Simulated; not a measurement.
# GePbF4: reading a single point

```
Pb Ge F
1.0
     4.20295    0.00000    0.00000
     2.10148   -7.28031    0.00000
     0.00000    0.00000   -5.85127
Pb Ge F
2 2 8
Direct
  0.85232 0.29536 0.53862
  0.14768 0.70464 0.03862
  0.41301 0.17398 0.00000
  0.58699 0.82602 0.50000
  0.30200 0.39600 0.80030
  0.69800 0.60400 0.30030
  0.33310 0.33380 0.27080
  0.66690 0.66620 0.77080
  0.47090 0.05820 0.67440
  0.52910 0.94180 0.17440
  0.92250 0.15500 0.98740
  0.07750 0.84500 0.48740
```

Level: r2SCAN, no spin polarisation; 500 eV; 7×7×5 Γ-centred mesh; fermi-dirac occupations (width 0.1 eV); the program, fixed geometry.

- Formation energy: -2.03 eV an atom against the elements' usual phases (free molecules for gases, crystals otherwise, with no correction for O₂ or N₂), so it is bound against them; other compounds may still compete. Relaxing would lower it.
- Stress: The pressure is 9.9 GPa (compression positive), so with the atoms held at these fractions the cell would first expand; the forces are large, so a full relaxation may end otherwise. The principal stresses 6.7, 11.3, 11.6 GPa differ, so its shape would change too.
- Charges: Bader charges in e: Ge +1.71, Pb +1.55, F -0.81. In the mean Ge gives up most and F takes most.
- Electronic structure: Counting bands on this mesh leaves a gap of 0.20 eV, but it is narrow, so a finer mesh and a narrower smearing would have to settle it.

Origin: a known structure type with other elements, at an estimated volume, so it need not be a known compound. Caveats: atoms or cell far from equilibrium; the gap is not wide against the smearing.

Time and hardware: the run behind this (12 atoms in its input) took 2 min (wall time) on one thread (processor not recorded). The program was a development build.
